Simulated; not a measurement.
# Si started on a N site in zincblende AlN, 64 atoms, charge 0

All numbers come from an electronic-structure code (PAW, plane waves, no spin–orbit coupling) at the single k point (¼, ¼, ¼) without its symmetry partners. The atoms were relaxed with PBEsol in a fixed cell; other functionals are single points on those atoms unless said otherwise. The valence top and gap of the host come from its small cell on a dense mesh, with the band extrema sought between the mesh points, lined up by the mean potential, PBEsol gap 3.19 eV, HSE06 gap 4.55 eV.

Cell: a = 8.755 Å, b = 8.755 Å, c = 8.755 Å, α = 90.00°, β = 90.00°, γ = 90.00°.

Nearest atoms after relaxation, from the placed atom (for vacancies from the middle of the vacant sites): Al at 2.21 Å, Al at 2.21 Å, Al at 2.25 Å, Al at 2.27 Å, N at 3.13 Å, N at 3.14 Å, N at 3.15 Å, N at 3.16 Å.

Chemical potentials μ are those of reference phases of the elements at zero temperature by the same functional (the usual solids, diamond for C, grey Sn, and the molecules H2, N2, O2, F2, Cl2, Br2 and S8).

```csv
functional,E(defect) − E(host) − Σ nμ + q·E_VBM (eV),monopole (eV),alignment (eV),formation energy at E_F = VBM (eV),moment (μB),"wall time, shared host"
PBEsol,8.59,0.00,0.00,8.59,1.0,4.6 s on NVIDIA GB200 (relaxation)
HSE06,8.88,0.00,0.00,8.88,1.0,13 s on NVIDIA GB200
```

HSE06 one-electron levels near the gap (the ten most localised at most), from the host's valence top:

| level (eV) | spin | filling | atoms sharing it | element of the atom with most weight |
| --- | --- | --- | --- | --- |
| -0.19 | up | 1.00 | 26.3 | spread |
| -0.18 | up | 1.00 | 26.3 | spread |
| -0.16 | down | 1.00 | 26.8 | spread |
| -0.16 | down | 1.00 | 27.1 | spread |
| 1.77 | up | 1.00 | 5.9 | Si |
| 1.94 | up | 1.00 | 5.5 | Si |
| 2.10 | up | 1.00 | 5.8 | Si |
| 2.11 | down | 1.00 | 5.4 | Si |
| 2.28 | down | 1.00 | 5.8 | Si |
| 3.60 | down | 0.00 | 5.6 | Si |

All elements are taken at their own reference at once; growth conditions shift these energies, within the limits that competing phases set.

One k point and a cell of this size can leave errors of several tenths of an eV in such numbers.
